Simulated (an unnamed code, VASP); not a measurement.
**Two plane-wave programs on GdO**

INCAR

```
PREC = Accurate
ENCUT = 520
EDIFF = 1E-6
ISMEAR = 0
SIGMA = 0.05
LREAL = False
LASPH = True
NELM = 100
ALGO = Normal
ISIF = 2
LWAVE = False
LCHARG = False
LMAXMIX = 6
LDAU = True
LDAUTYPE = 2
LDAUL = 3 -1
LDAUU = 4 0
LDAUJ = 0 0
LDAUPRINT = 1
GGA = PS
NBANDS = 19
```

KPOINTS

```
regular mesh
0
Gamma
  6 6 6
```

File POSCAR:

```
GdO
1.0
    0.0000000000      2.7000000000      2.7000000000
    2.7000000000      0.0000000000      2.7000000000
    2.7000000000      2.7000000000      0.0000000000
Gd O
1 1
Direct
    0.0000000000      0.0000000000      0.0000000000
    0.2500000000      0.2500000000      0.2500000000
```

input.yaml

```yaml
crystal:
  lattice:
    - [0.0, 2.7, 2.7]
    - [2.7, 0.0, 2.7]
    - [2.7, 2.7, 0.0]
  atoms:
    - { symbol: Gd, position: [0.0, 0.0, 0.0] }
    - { symbol: O, position: [0.25, 0.25, 0.25] }
hamiltonian:
  xc: pbesol
  pseudopotentials: { kind: paw }
  hubbard: { sites: [{ species: Gd, l: f, u_eff: 4.0 }] }
kpoints:
  mp_grid: { grid: [6, 6, 6] }
scf:
  occupations: { method: gaussian, width: 0.05 }
output:
  forces: true
  stress: true
  eigenvalues: true
```

The cell comes from a database or a generator and needn't be the stable form of this composition.

Alike in both runs: task single point; functional PBEsol; k mesh 6 × 6 × 6; occupations gaussian, width 0.05 eV; no spin polarisation; Hubbard terms Gd f U = 4 eV.

|  | VASP | unnamed code |
| --- | --- | --- |
| version | VASP 6.6.1 | unnamed code |
| potentials or method | VASP PAW PBE potentials, release 64 (Gd, O) | unnamed-code PAW |
| plane-wave cutoff (eV) | 520 | 420 |
| valence electrons in the cell | 24 | 24 |

```tsv
	VASP	unnamed code	unnamed code less VASP
gap on the k mesh at the Fermi level (eV)	0.43	0.07	-0.356
least direct gap on the mesh (eV)	0.46	0.10	-0.361
pressure (GPa)	-4.1	-5.0	-0.88
```

The programs project onto different local orbitals, so the same U acts differently.

Caveats: the PAW data sets were made with another functional, which shifts forces and pressure a little (VASP); spin-orbit coupling is left out, which moves the levels of the heavy elements (VASP); the magnetic or orbital state may not be the lowest (unnamed code); the pressure holds a Pulay correction of +0.3 GPa for the finite cutoff (unnamed code); the run has no spin polarisation (unnamed code); the PAW data sets come from PBE, with cores solved anew for the run's functional, which leaves a small shift of forces and pressure (unnamed code). Spin polarisation is off, so any magnetic state and its effect on volume and gap are missing. A k mesh can miss the band edges.

Cost of the runs:

- unnamed code: 5.3 s of wall time on 1 thread of an Intel Xeon at 2.3 GHz, started by `dft run input.yaml --threads 1 --pin off --max-ram 3584MiB --backend cpu --events-out ev --progress --plain --runs-dir out`.

Each run was timed once on a host shared with other jobs, which can slow it. A run may also have computed things that aren't shown. The unnamed code was a development build.
